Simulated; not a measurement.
Theory: DFT PBE, scalar-relativistic, plane waves, PAW. All cells share a 420 eV cutoff and Γ-centred k meshes spaced at most about 0.3 Å⁻¹ (about 0.25 or finer for metals, 2π included). No spin polarisation.

Temperature and zero-point effects are left out.

Compare these two cells of ZnGa2O2, each relaxed at this level.

A.

```
Zn Ga O
1.0
    -3.37065    3.37065    3.77254
     3.37065   -3.37065    3.77254
     3.37065    3.37065   -3.77254
Zn Ga O
2 4 4
Direct
  0.25000 0.25000 0.00000
  0.75000 0.75000 0.00000
  0.84172 0.34172 0.18344
  0.34172 0.15828 0.50000
  0.15828 0.65828 0.81656
  0.65828 0.84172 0.50000
  0.36404 0.86404 0.22809
  0.86404 0.63596 0.50000
  0.63596 0.13596 0.77191
  0.13596 0.36404 0.50000
```

B.

```
Zn Ga O
1.0
     4.28304    0.00000    0.00000
    -2.14152    3.70922    0.00000
     0.00000    0.00000    6.23491
Zn Ga O
1 2 2
Direct
  0.00000 0.00000 0.00000
  0.33333 0.66667 0.50000
  0.66667 0.33333 0.50000
  0.00000 0.00000 0.71616
  0.00000 0.00000 0.28384
```

Task: Which form is favoured at zero pressure, and by what margin per atom?

Result: A is lower, by 216 meV/atom. A has space group I4/mcm (No. 140), 17.1 Å³/atom and no gap on its mesh; B has space group P6/mmm (No. 191), 19.8 Å³/atom and no gap. Counting O atoms around Ga and Zn (those within 1.25 times the shortest such distance or 1.15 times the sum of covalent radii; the shortest distance is added where it is long for a bond), A has Zn 8 from 3.2 Å, Ga 3 and B has Zn 2, Ga 6 from 2.8 Å. Both come from invented guesses.

Weakly bound directions are ill-defined at this level, which has no dispersion term (I4/mcm, P6/mmm), and this can change margins and order among such cells. Cells relaxed within their symmetry can be saddle points.

The I4/mcm cell is favoured by 216 meV/atom, and the likely reason is which metal holds the oxygen. In A, gallium and oxygen form flat layers in which each Ga has three short bonds to O, while Zn sits between the layers at 3.2 Å from oxygen, too far for a normal Zn–O bond. In B the roles are reversed: Zn forms short, linear O–Zn–O units, and Ga forms a honeycomb net with Ga–Ga contacts of bonding length and only weak contacts to O at 2.8 Å. Gallium binds oxygen more strongly than zinc does, so A probably gains more from its Ga–O network than B recovers from Zn–O and Ga–Ga bonding.

The missing gaps fit an oxygen-poor composition, with metal valence electrons left over after the oxide ions are filled. A is also the denser form, so moderate compression should reinforce its preference. The comparison doesn't show that either cell would survive disproportionation into gallium oxide and free metal.
